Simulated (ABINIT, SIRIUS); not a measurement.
Given: the input of a run of SIRIUS 7.10.0 on TaGe2. The cell comes from a database or a generator and needn't be the stable form of this composition.

Contents of sirius.json:

```json
{
  "control": {
    "processing_unit": "cpu",
    "verbosity": 2,
    "num_bands_to_print": 30,
    "print_forces": true,
    "print_stress": true
  },
  "parameters": {
    "electronic_structure_method": "pseudopotential",
    "xc_functionals": ["XC_GGA_X_PBE", "XC_GGA_C_PBE"],
    "gk_cutoff": 8.9,
    "pw_cutoff": 17.8,
    "ngridk": [7, 7, 9],
    "shiftk": [0, 0, 0],
    "smearing": "fermi_dirac",
    "smearing_width": 0.0018374661,
    "num_bands": 30,
    "num_mag_dims": 0,
    "num_dft_iter": 100,
    "energy_tol": 1e-08,
    "density_tol": 1e-06
  },
  "iterative_solver": {
    "type": "davidson",
    "min_tolerance": 1e-09,
    "tolerance_scale": [0.1, 0.25]
  },
  "mixer": {
    "type": "anderson",
    "beta": 0.7,
    "max_history": 8
  },
  "settings": {
    "tol_ne": 1e-10,
    "pseudo_grid_cutoff": 6.5
  },
  "unit_cell": {
    "lattice_vectors": [
      [8.180855393626, 0.0, 0.0],
      [-4.090427696813, 7.084828603262, 0.0],
      [0.0, 0.0, 5.745770579976]
    ],
    "atom_coordinate_units": "lattice",
    "atom_types": ["Ta", "Ge"],
    "atom_files": {
      "Ge": "Ge.json",
      "Ta": "Ta.json"
    },
    "atoms": {
      "Ta": [
        [0.0, 0.0, 0.0]
      ],
      "Ge": [
        [0.33333333, 0.66666667, 0.5],
        [0.66666667, 0.33333333, 0.5]
      ]
    }
  }
}
```

Potentials or basis: PseudoDojo 0.4.1 PBE standard (scalar relativistic).

Command:

```console
$ upf_to_json Ge.upf
$ upf_to_json Ta.upf
$ OMP_NUM_THREADS=1 sirius.scf --input=sirius.json --output=out.json --task=0
```

Translate it to ABINIT 10.8.3 (patched build). Potentials or basis there: JTH PAW PBE v2.0, cutoff 599 eV.

As run (cutoffs and basis follow the program's own potentials, and thresholds, step limits or extra output files can differ):

The input run.abi:

```
# Pseudopotentials
pp_dirpath "./"
pseudos "Ta.GGA_PBE-JTH.xml, Ge.GGA_PBE-JTH.xml"

# Structure
structure "poscar:POSCAR"
natom 3

# Plane-wave basis
ecut 22.0
pawecutdg 44.0

# k points
kptopt 1
ngkpt 7 7 9
nshiftk 1
shiftk 0.0 0.0 0.0

# Exchange and correlation
ixc 11

# Bands and occupations
nband 25
occopt 3
tsmear 0.05 eV

# SCF cycle
nstep 100
tolvrs 1.0e-9

# Output
iomode 3
prtwf 0
prteig 0
prtebands 0
enunit 1
prtden 1
prtvha 1
prtvclmb 1
prtpot 1
```

The input POSCAR:

```
TaGe2
1.0
    4.3291222400      0.0000000000      0.0000000000
   -2.1645611200      3.7491298400      0.0000000000
    0.0000000000      0.0000000000      3.0405308500
Ta Ge
1 2
Direct
    0.0000000000      0.0000000000      0.0000000000  Ta
    0.3333333300      0.6666666700      0.5000000000  Ge
    0.6666666700      0.3333333300      0.5000000000  Ge
```

Potentials or basis: JTH PAW PBE v2.0.

Command:

```sh
$ abinit run.abi > log 2>&1
```

Both were run:

|  | SIRIUS | ABINIT |
| --- | --- | --- |
| Pressure | 7.5 GPa | 7.0 GPa |

Pressure is positive in compression.

Wall time with 3 atoms in the input: PBE single point in ABINIT, 1.8 min on one thread of Intel Xeon Platinum 8175M (Skylake/Cascade Lake). Time covers all that its run computed. The hosts were shared with other jobs, which can slow a run.
